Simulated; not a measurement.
# O started at a second open point in anatase TiO2, 109 atoms, charge 0

All numbers come from an electronic-structure code (PAW, plane waves, no spin–orbit coupling) at the single k point (¼, ¼, ¼) without its symmetry partners. The atoms were relaxed with PBEsol in a fixed cell; other functionals are single points on those atoms unless said otherwise. The valence top and gap of the host come from its small cell on a dense mesh, with the band extrema sought between the mesh points, lined up by the mean potential, PBEsol gap 2.10 eV, HSE06 gap 3.65 eV, r²SCAN gap 2.54 eV.

Relaxed structure:

```
Ti O
1.0
    11.31128    0.00001   -0.00003
     0.00001   11.31128   -0.00003
    -0.00002   -0.00002    9.54839
Ti O
36 73
Direct
  0.00052 0.99915 0.00095
  0.00030 0.33281 0.00125
  0.00033 0.66572 0.00119
  0.33418 0.99899 0.99533
  0.33417 0.33250 0.99842
  0.33418 0.66780 0.98307
  0.66778 0.99914 0.00094
  0.66801 0.33281 0.00123
  0.66800 0.66571 0.00123
  0.00059 0.16594 0.25031
  0.00145 0.49897 0.25182
  0.00113 0.83257 0.25128
  0.33420 0.17120 0.25071
  0.33417 0.50102 0.24719
  0.33414 0.84552 0.25349
  0.66784 0.16594 0.25028
  0.66691 0.49894 0.25184
  0.66724 0.83257 0.25130
  0.16603 0.99965 0.75035
  0.16643 0.33178 0.75135
  0.16285 0.66488 0.74649
  0.50231 0.99964 0.75029
  0.50196 0.33181 0.75129
  0.50565 0.66489 0.74646
  0.83418 0.99897 0.74982
  0.83420 0.33228 0.74996
  0.83422 0.66523 0.74809
  0.16672 0.16553 0.50057
  0.17043 0.49571 0.49983
  0.16877 0.83342 0.50143
  0.50158 0.16553 0.50059
  0.49775 0.49572 0.49974
  0.49947 0.83340 0.50136
  0.83414 0.16556 0.49982
  0.83412 0.49846 0.49890
  0.83414 0.83251 0.49999
  0.00174 0.99879 0.20827
  0.99953 0.33236 0.20813
  0.00256 0.66592 0.20777
  0.33404 0.00238 0.20611
  0.33396 0.33332 0.20796
  0.33429 0.67745 0.19616
  0.66660 0.99881 0.20825
  0.66891 0.33232 0.20810
  0.66558 0.66592 0.20783
  0.99986 0.16516 0.45673
  0.00098 0.49988 0.45731
  0.00097 0.83192 0.45756
  0.33417 0.16696 0.45943
  0.33414 0.47353 0.46924
  0.33412 0.85506 0.46486
  0.66845 0.16516 0.45669
  0.66734 0.49989 0.45731
  0.66734 0.83186 0.45757
  0.00050 0.16581 0.04296
  0.00079 0.49948 0.04269
  0.00119 0.83243 0.04288
  0.33427 0.16768 0.04247
  0.33420 0.50217 0.04272
  0.33415 0.83484 0.03915
  0.66778 0.16579 0.04290
  0.66758 0.49951 0.04273
  0.66718 0.83241 0.04292
  0.00027 0.99901 0.79294
  0.00034 0.33135 0.79352
  0.99989 0.66543 0.79084
  0.33417 0.99736 0.79152
  0.33417 0.33409 0.79292
  0.33415 0.66586 0.78877
  0.66805 0.99895 0.79295
  0.66800 0.33137 0.79352
  0.66849 0.66544 0.79075
  0.16777 0.16660 0.29350
  0.16769 0.49503 0.29195
  0.16881 0.83285 0.29397
  0.50054 0.16668 0.29347
  0.50067 0.49465 0.29190
  0.49950 0.83312 0.29398
  0.83418 0.16482 0.29147
  0.83417 0.49965 0.29211
  0.83416 0.83202 0.29190
  0.16687 0.00109 0.95750
  0.16708 0.33341 0.95860
  0.16628 0.66617 0.95482
  0.50147 0.00098 0.95751
  0.50126 0.33349 0.95863
  0.50209 0.66619 0.95464
  0.83415 0.99906 0.95815
  0.83417 0.33306 0.95804
  0.83414 0.66624 0.95712
  0.15991 0.00052 0.54428
  0.15796 0.33044 0.54508
  0.16986 0.66536 0.54221
  0.50842 0.00052 0.54428
  0.51036 0.33043 0.54509
  0.49858 0.66535 0.54210
  0.83415 0.99873 0.54248
  0.83420 0.33227 0.54223
  0.83421 0.66563 0.54220
  0.17053 0.16565 0.70976
  0.16726 0.49855 0.70779
  0.16725 0.83234 0.70780
  0.49781 0.16563 0.70975
  0.50099 0.49856 0.70776
  0.50097 0.83233 0.70777
  0.83412 0.16552 0.70728
  0.83414 0.49863 0.70744
  0.83418 0.83233 0.70731
  0.33454 0.65183 0.34051
```

Chemical potentials μ are those of reference phases of the elements at zero temperature by the same functional (the usual solids, diamond for C, grey Sn, and the molecules H2, N2, O2, F2, Cl2, Br2 and S8).

```csv
functional,E(defect) − E(host) − Σ nμ + q·E_VBM (eV),monopole (eV),alignment (eV),formation energy at E_F = VBM (eV),moment (μB),"wall time, shared host"
PBEsol,2.16,0.00,0.00,2.16,0 (no spin),16 s on NVIDIA GB200 (relaxation)
HSE06,2.72,0.00,0.00,2.72,0 (no spin),44 s on NVIDIA GB200
r²SCAN,2.47,0.00,0.00,2.47,0 (no spin),5.3 s on NVIDIA GB200
```

HSE06 one-electron levels near the gap (the ten most localised at most), from the host's valence top:

| level (eV) | spin | filling | atoms sharing it | element of the atom with most weight |
| --- | --- | --- | --- | --- |
| -0.29 | both | 2.00 | 48.8 | spread |
| -0.29 | both | 2.00 | 55.5 | spread |
| -0.28 | both | 2.00 | 49.9 | spread |
| -0.26 | both | 2.00 | 49.4 | spread |
| -0.13 | both | 2.00 | 64.0 | spread |
| -0.10 | both | 2.00 | 64.6 | spread |
| 0.02 | both | 2.00 | 11.8 | O |
| 0.48 | both | 2.00 | 3.3 | O |

r²SCAN one-electron levels near the gap (the ten most localised at most), from the host's valence top:

```
level (eV)  spin  filling  atoms sharing it  element of the atom with most weight
     -0.30  both     2.00              48.8                                spread
     -0.28  both     2.00              47.6                                spread
     -0.27  both     2.00              49.3                                spread
     -0.27  both     2.00              51.2                                spread
     -0.25  both     2.00              54.8                                spread
     -0.12  both     2.00              63.7                                spread
     -0.09  both     2.00              64.0                                spread
      0.00  both     2.00              12.4                                     O
      0.59  both     2.00               3.2                                     O
```

All elements are taken at their own reference at once; growth conditions shift these energies, within the limits that competing phases set.

One k point and a cell of this size can leave errors of several tenths of an eV in such numbers.
